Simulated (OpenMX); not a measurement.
VAs:

```
V As
1.0
     3.06811    0.00000    0.00000
     0.00000    3.06811    0.00000
     0.00000    0.00000    3.06811
V As
1 1
Direct
  0.00000 0.00000 0.00000
  0.50000 0.50000 0.50000
```

The cell was built by a generator and needn't be a form met in nature.

Base run:

```yaml
Program: OpenMX 3.8.5
Functional: PBE
Dispersion: D3(BJ)
Potentials_or_basis: OpenMX 2013 PBE set, V6.0-s3p2d2, As7.0-s3p2d2, grid cutoff 500 Ry
k_mesh: 7 × 7 × 7
Occupations: fermi-dirac, width 0.05 eV
Spin: collinear spin, ferromagnetic start
Starting_moments: "[2.0, 0.0] μB"
```

Its results: band gap on the k mesh none (metal or under the smearing width); pressure -4.1 GPa; net moment 0.00 μB per cell.

The run is repeated on the same cell with these changes: dispersion from D3(BJ) to none. What comes out?

Band gap on the k mesh none (metal or under the smearing width); pressure 3.2 GPa; net moment 0.00 μB per cell.

Dispersion adds attraction, which lowers the pressure at fixed volume and, as a term added to the energy, leaves the levels alone.

Caveats: the basis of atomic orbitals isn't converged, which shifts pressures, moduli and gaps; pairwise dispersion overbinds metals, which lowers pressure and volume (some runs).

Wall times with 2 atoms in the input: PBE+D3(BJ) single point, 14 min; PBE single point, 14 min. They ran on one thread of Intel Xeon at 2.5 GHz (Skylake/Cascade Lake). Each time covers all that its run computed. The hosts were shared with other jobs, which can slow a run.
